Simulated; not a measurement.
# A N vacancy in wurtzite AlN, 95 atoms, charge +2

All numbers come from an electronic-structure code (PAW, plane waves, no spin–orbit coupling) at the single k point (¼, ¼, ¼) without its symmetry partners. The atoms were relaxed with PBEsol in a fixed cell; other functionals are single points on those atoms unless said otherwise. The valence top and gap of the host come from its small cell on a dense mesh, with the band extrema sought between the mesh points, lined up by the mean potential, PBEsol gap 4.09 eV, HSE06 gap 5.54 eV. The charge correction uses an assumed dielectric constant of 8.5.

Cell: a = 9.341 Å, b = 10.787 Å, c = 9.967 Å, α = 90.00°, β = 90.00°, γ = 90.00°.

Nearest atoms after relaxation, from the placed atom (for vacancies from the middle of the vacant sites): Al at 2.08 Å, Al at 2.08 Å, Al at 2.09 Å, Al at 2.27 Å, N at 3.08 Å, N at 3.08 Å, N at 3.08 Å, N at 3.08 Å.

Chemical potentials μ are those of reference phases of the elements at zero temperature by the same functional (the usual solids, diamond for C, grey Sn, and the molecules H2, N2, O2, F2, Cl2, Br2 and S8).

```csv
functional,E(defect) − E(host) − Σ nμ + q·E_VBM (eV),monopole (eV),alignment (eV),formation energy at E_F = VBM (eV),moment (μB),"wall time, shared host"
PBEsol,1.92,0.95,-0.32,2.55,1.0,2.4 min on 8 threads of Neoverse-V2 (relaxation)
HSE06,0.42,0.95,-0.29,1.08,1.0,9 min on 8 threads of Neoverse-V2
```

HSE06 one-electron levels near the gap (the ten most localised at most), from the host's valence top, not corrected for the charge's images:

```tsv
level (eV)	spin	filling	atoms sharing it	element of the atom with most weight
-0.30	down	1.00	48.8	spread
-0.22	up	1.00	49.8	spread
-0.11	up	1.00	39.9	spread
-0.11	down	1.00	40.5	spread
0.68	up	1.00	12.6	Al
2.54	down	0.00	10.2	Al
5.27	up	0.00	9.8	Al
5.29	up	0.00	9.2	Al
5.38	up	0.00	10.7	Al
5.80	down	0.00	17.4	Al
```

All elements are taken at their own reference at once; growth conditions shift these energies, within the limits that competing phases set.

One k point and a cell of this size can leave errors of several tenths of an eV in such numbers.
